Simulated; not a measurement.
# VO: convergence with the PAW cutoff

One table from this session's results is given with a row withheld; the runs are named, their logs left out.

Method: DFT, PBE, PAW with the program's default frozen-core files, scalar-relativistic.

1 further run of the same task is left out (it didn't finish).

## The system as given

The structure is cubic, space group Fm-3m (No. 225). Conventional cell: a = 4.245 Å, b = 4.245 Å, c = 4.245 Å, α = 90.00°, β = 90.00°, γ = 90.00°. Around V (site symmetry m-3m) lie 6 O at 2.12 Å. Around O (site symmetry m-3m) lie 6 V at 2.12 Å.

Coordinates:

```cif
data_structure
_symmetry_space_group_name_H-M 'P 1'
_symmetry_Int_Tables_number 1
_cell_length_a 3.0020
_cell_length_b 3.0020
_cell_length_c 3.0020
_cell_angle_alpha 60.000
_cell_angle_beta 60.000
_cell_angle_gamma 60.000
_cell_volume 19.13
loop_
_atom_site_label
_atom_site_type_symbol
_atom_site_fract_x
_atom_site_fract_y
_atom_site_fract_z
_atom_site_occupancy
V1 V 0.00000 0.00000 0.00000 1
O1 O 0.50000 0.50000 0.50000 1
```

The cell was relaxed by PAW from a hypothetical start (rocksalt type); it needn't be the stable phase of this composition.

Atoms are numbered in the order of the input: V1, O2.

Set-up of the first run:

Contents of input.yaml:

```yaml
crystal:
  lattice:
    - [0.0, 2.122736674, 2.122736674]
    - [2.122736674, 0.0, 2.122736674]
    - [2.122736674, 2.122736674, 0.0]
  atoms:
    - { symbol: V, position: [0.0, 0.0, 0.0], spin: 1.5 }
    - { symbol: O, position: [0.5, 0.5, 0.5] }
magnetization:
  spin_polarized: true
kpoints:
  mp_grid: { grid: [13, 13, 13] }
scf:
  occupations: { method: fermi_dirac, width: 0.03 }
hamiltonian:
  xc: pbe
  pseudopotentials: { kind: paw }
output:
  forces: true
  stress: true
  eigenvalues: true
  efg: { contact_densities: true }
  write_density: true
  write_potential: true
  elf: true
  volumetric_format: npy
basis:
  ecutwfc: 200
```

Command:

```sh
dft run input.yaml --threads 1 --pin off --max-ram 3072MiB --backend cpu --events-out ev --progress --plain --runs-dir out
```

Among the steps run: With PAW files, cutoff 200 eV; With PAW files, cutoff 250 eV; With PAW files, cutoff 300 eV; With PAW files, cutoff 500 eV; With PAW files, cutoff 800 eV.

One of the session's tables, all rows but one given; the rest of the session is left out.

```
cutoff (eV)  pressure (GPa)  moment V1 (μB)
        200          -26.62            0.03
        250           -9.63            1.47
        300            0.60            1.38
        500               ?               ?
        800           -0.05            1.36
```

Q: Estimate the row for cutoff (eV) = 500 from the others.

Worked estimate for «pressure (GPa)». A straight line through the neighbours (300, 0.60) and (800, -0.05) gives 0.60 + (-0.05 − 0.60) × (500 − 300) / (800 − 300) = 0.34; a parabola fitted to 3 rows on both sides gives 22.80.

The run gave: pressure (GPa): -0.04; moment V1 (μB): 1.35. In «pressure (GPa)» the line misses by +0.38 and the parabola by +22.84. Between these rows the values bend or scatter more than so simple an estimate can follow.

Energies are those extrapolated to zero smearing.

To keep in mind: The moments differ between the runs, so some ended in another state and their energies don't measure the setting alone. Other magnetic orders may lie lower; this is the state that the run reached. Warnings in the runs' records: cutoff below recommended, seeded moment not kept.

Timing: 5 timed runs behind this (inputs of 2 atoms) took 3.5 to 6.2 s of wall time each (median 4 s), on one thread (processor not recorded). The program was a development build.
